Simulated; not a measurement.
Computed with DFT PBE, scalar-relativistic, plane waves, PAW. All cells share a 420 eV cutoff and Γ-centred k meshes spaced at most about 0.3 Å⁻¹ (about 0.25 or finer for metals, 2π included). No spin polarisation in the final relaxations.

All energies are static (0 K, no zero-point motion). All come from trial cells, and lower structures may exist.

**Question.** These unrelaxed guesses for NbMo2S6 are each relaxed within their symmetry. Order them by the energy at which they end, lowest first.
A.

```
CELL_PARAMETERS angstrom
2.92796 0.00000 0.00000
-1.46398 2.53569 0.00000
0.00000 0.00000 26.10445
ATOMIC_POSITIONS crystal
Nb 0.66667 0.33333 0.00000
Mo 0.33333 0.66667 0.77184
Mo 0.33333 0.66667 0.22816
S 0.33333 0.66667 0.05467
S 0.66667 0.33333 0.82651
S 0.66667 0.33333 0.28281
S 0.33333 0.66667 0.94533
S 0.66667 0.33333 0.71719
S 0.66667 0.33333 0.17349
```

B.

```
CELL_PARAMETERS angstrom
3.44634 0.00000 0.00000
-1.72317 2.98462 0.00000
0.00000 0.00000 18.84210
ATOMIC_POSITIONS crystal
Nb 0.00000 0.00000 0.50000
Mo 0.00000 0.00000 0.83333
Mo 0.00000 0.00000 0.16667
S 0.33333 0.66667 0.91550
S 0.33333 0.66667 0.24884
S 0.33333 0.66667 0.58217
S 0.66667 0.33333 0.08450
S 0.66667 0.33333 0.41783
S 0.66667 0.33333 0.75116
```

C.

```
CELL_PARAMETERS angstrom
6.06639 0.00000 0.00000
-3.03320 5.25365 0.00000
0.00000 0.00000 6.08113
ATOMIC_POSITIONS crystal
Nb 0.00000 0.00000 0.00000
Mo 0.66667 0.33333 0.00000
Mo 0.33333 0.66667 0.00000
S 0.66667 0.66667 0.24910
S 0.33333 0.00000 0.24910
S 0.00000 0.33333 0.24910
S 0.00000 0.66667 0.75090
S 0.66667 0.00000 0.75090
S 0.33333 0.33333 0.75090
```

**Answer.** A (ends in P-6m2, 0 meV/atom), C (ends in P-31m, 176 meV/atom), B (ends in P-3m1, 194 meV/atom).

No dispersion correction is applied, so the spacing and binding between layers, chains or molecules are poorly described (P-6m2, P-31m, P-3m1), and this can change margins and order among such cells. In P-6m2, P-31m, P-3m1 an odd number of electrons in the primitive cell allows no gap without spin; a larger cell or a magnetic state could open one. Cells relaxed within their symmetry can be saddle points. Some structure types and database cells were kept out of the candidates from the start, so a known form may be missing.

Cost: 3 of the runs behind this (PBE cell relaxation; inputs of 9 atoms) took 2.4 to 7 min of wall time each, on one thread of Arm Neoverse V1. Launch command: `dft run input.yaml --threads 1 --pin off --max-ram 2560MiB --backend cpu --events-out ev --progress --plain --runs-dir out`. The hosts were shared with other jobs. The program was a development build.
